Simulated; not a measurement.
## Al4CoRu3: computed properties

Level of theory: DFT PBE, scalar-relativistic, plane waves, PAW.

Cutoff 420 eV; k points 6×6×12 on the computed 8-atom cell (Γ-centred); Gaussian smearing, width 0.10 eV; no spin polarisation.

The structure is relaxed at this level of theory with its symmetry kept, and needn't be the ground state of this composition.

```yaml
crystal:
  lattice:
    - [5.93279, 0.00000, 0.00000]
    - [0.00000, 5.93279, 0.00000]
    - [0.00000, 0.00000, 2.98014]
  atoms:
    - { symbol: Al, position: [0.74513, 0.74513, 0.00000] }
    - { symbol: Al, position: [0.74513, 0.25487, 0.00000] }
    - { symbol: Al, position: [0.25487, 0.74513, 0.00000] }
    - { symbol: Al, position: [0.25487, 0.25487, 0.00000] }
    - { symbol: Co, position: [0.50000, 0.50000, 0.50000] }
    - { symbol: Ru, position: [0.00000, 0.00000, 0.50000] }
    - { symbol: Ru, position: [0.00000, 0.50000, 0.50000] }
    - { symbol: Ru, position: [0.50000, 0.00000, 0.50000] }
```

* Space group: P4/mmm (No. 123)
* Volume per atom: 88.5 bohr³
* Formation energy from the elements' standard states (uncorrected): -0.628 eV/atom
* Kohn–Sham band gap: none (metal)
* Density of states at the Fermi level: 5.3 states/eV per cell
* Orbital (Löwdin) character within 0.5 eV of the Fermi level: Ru 4d 63 %, Co 3d 22 %, Al 3p 10 %
* Bader charge by site (e): Al (4 in the cell) 1.88, Co (1 in the cell) -1.39, Ru (1 in the cell) -1.80, Ru (2 in the cell) -2.16

A magnetic start lost its moments in a first run, so spin was left out; other magnetic orders weren't tried.

The cell was found from a structure generator's guess, not taken from experiment. Löwdin shares on free-atom orbitals overweight diffuse shells.

Wall time of the runs with 8 atoms in the input, where recorded: PBE cell relaxation, 51 s; PBE single point (2 runs), 30 s to 1.7 min each. They ran on one thread of Intel Xeon 6975P-C (Granite Rapids). Launch command: `dft run input.yaml --threads 1 --pin off --max-ram 2560MiB --backend cpu --events-out ev --progress --plain --runs-dir out`. The times give a sense of scale, and aren't a controlled comparison. The hosts were shared, so the times are rough. The program was a development build.
